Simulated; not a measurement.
## What strain does to WSi2N4 (MoSi2N4-type monolayer)

WSi2N4 as a MoSi2N4-type monolayer, relaxed with r2SCAN. The sheet's in-plane cell has a = 2.896 Å, b = 2.896 Å (γ = 120.0°), and its outermost atoms lie 6.96 Å apart along the normal. Around W lie 6 N at 2.09 Å and 6 W at 2.90 Å; around N lie 1 Si at 1.74 Å and 3 W at 2.09 Å; around Si lie 4 N at 1.74 Å; around N lie 3 Si at 1.74 Å.

The axes x, y and z are those of this cell:
```yaml
crystal:
  lattice:
    - [2.89579, 0.00000, 0.00000]
    - [-1.44789, 2.50783, 0.00000]
    - [0.00000, 0.00000, 37.76079]
  atoms:
    - { symbol: W, position: [0.00000, 0.00000, 0.34427] }
    - { symbol: N, position: [0.33333, 0.66667, 0.37741] }
    - { symbol: N, position: [0.33333, 0.66667, 0.31114] }
    - { symbol: Si, position: [0.33333, 0.66667, 0.42336] }
    - { symbol: Si, position: [0.33333, 0.66667, 0.26519] }
    - { symbol: N, position: [0.66667, 0.33333, 0.43641] }
    - { symbol: N, position: [0.66667, 0.33333, 0.25214] }
```
The sheet repeats along a and b alone.

Unstrained: The PBE gap is indirect, 2.124 eV (Γ to K), below the direct gap of 2.422 eV at K. With r2SCAN the valence top lies at Γ and the conduction bottom at K, 2.224 eV higher; the smallest vertical gap, at K, is 2.568 eV. With HSE06 the valence top lies at Γ and the conduction bottom at K, 2.699 eV higher; the smallest vertical gap, at K, is 2.998 eV. Meshes: PBE 12×12×1, r2SCAN 12×12×1, HSE06 6×6×1. Strains are changes of length per length. After each strain the atoms were relaxed again with r2SCAN within the symmetry that the strain leaves, so tilts or polar shifts that break it weren't tested; points keep the names that they have in the unstrained zone. No spin polarisation. The prototype was imposed, so other structures may be more stable.

Changes of the least gap in eV (an overlap counts as a negative gap):
```json
{"strain": "uniaxial -3.0 % along x", "area change (%)": "-3.0", "space group": "–", "PBE": "+0.208", "r2SCAN": "+0.457", "HSE06": "+0.490", "energy rise, r2SCAN (meV/atom)": "18.5"}
{"strain": "uniaxial -2.0 % along x", "area change (%)": "-2.0", "space group": "–", "PBE": "+0.173", "r2SCAN": "+0.296", "HSE06": "+0.317", "energy rise, r2SCAN (meV/atom)": "8.1"}
{"strain": "uniaxial -1.0 % along x", "area change (%)": "-1.0", "space group": "–", "PBE": "+0.139", "r2SCAN": "+0.143", "HSE06": "+0.153", "energy rise, r2SCAN (meV/atom)": "2.0"}
{"strain": "uniaxial +1.0 % along x", "area change (%)": "+1.0", "space group": "–", "PBE": "-0.130", "r2SCAN": "-0.134", "HSE06": "-0.144", "energy rise, r2SCAN (meV/atom)": "1.9"}
{"strain": "uniaxial +2.0 % along x", "area change (%)": "+2.0", "space group": "–", "PBE": "-0.253", "r2SCAN": "-0.262", "HSE06": "-0.281", "energy rise, r2SCAN (meV/atom)": "7.4"}
{"strain": "uniaxial +3.0 % along x", "area change (%)": "+3.0", "space group": "–", "PBE": "-0.368", "r2SCAN": "-0.382", "HSE06": "-0.409", "energy rise, r2SCAN (meV/atom)": "16.4"}
```

Uniaxial -3.0 % along x, other directions held. HSE06: the gap goes from 2.699 to 3.189 eV (+0.490 eV). Stress change with r2SCAN, compression positive: xx +19.60, yy +5.23 N/m.

Uniaxial -2.0 % along x, other directions held. HSE06: the gap goes from 2.699 to 3.016 eV (+0.317 eV). Stress change with r2SCAN, compression positive: xx +12.69, yy +3.44 N/m.

Uniaxial -1.0 % along x, other directions held. HSE06: the gap goes from 2.699 to 2.852 eV (+0.153 eV); the edges go from Γ → K to Γ → (0.331, 1/3, 0). Stress change with r2SCAN, compression positive: xx +6.16, yy +1.70 N/m.

Uniaxial +1.0 % along x, other directions held. HSE06: the gap goes from 2.699 to 2.555 eV (-0.144 eV). Stress change with r2SCAN, compression positive: xx -5.80, yy -1.64 N/m.

Uniaxial +2.0 % along x, other directions held. HSE06: the gap goes from 2.699 to 2.418 eV (-0.281 eV); the edges go from Γ → K to Γ → (0.339, 0.331, 0). Stress change with r2SCAN, compression positive: xx -11.28, yy -3.23 N/m.

Uniaxial +3.0 % along x, other directions held. HSE06: the gap goes from 2.699 to 2.290 eV (-0.409 eV); the edges go from Γ → K to Γ → Γ–K (0.98). Stress change with r2SCAN, compression positive: xx -16.43, yy -4.78 N/m.

Spin-orbit coupling is left out, which matters wherever the heavy atoms make up the band edges.

Where an edge lies off the special points, it is a point of the mesh or the k point where a search put PBE's edge or least direct gap, reused for the other functionals, whose own edges may lie a little apart.

Coordinates of k points refer to the reciprocal vectors of the primitive cell of the runs.

The meshes of the hybrids are coarse, so their gaps aren't converged to the digits shown.

Wall time of the runs with 7 atoms in the input: PBE single point (7 runs), 8.1 to 17 s each on 2 threads; HSE06 single point (7 runs), 24 to 57 s each on one NVIDIA H100 GPU, with 2 threads; r2SCAN single point (7 runs), 17 to 35 s each on 2 threads. They ran on 2 threads of AMD EPYC 7R13 (Zen 3), plus one NVIDIA H100 GPU for 7 of the runs. Each time covers all that its run computed. The hosts were shared, so the times are rough. The program was a development build.
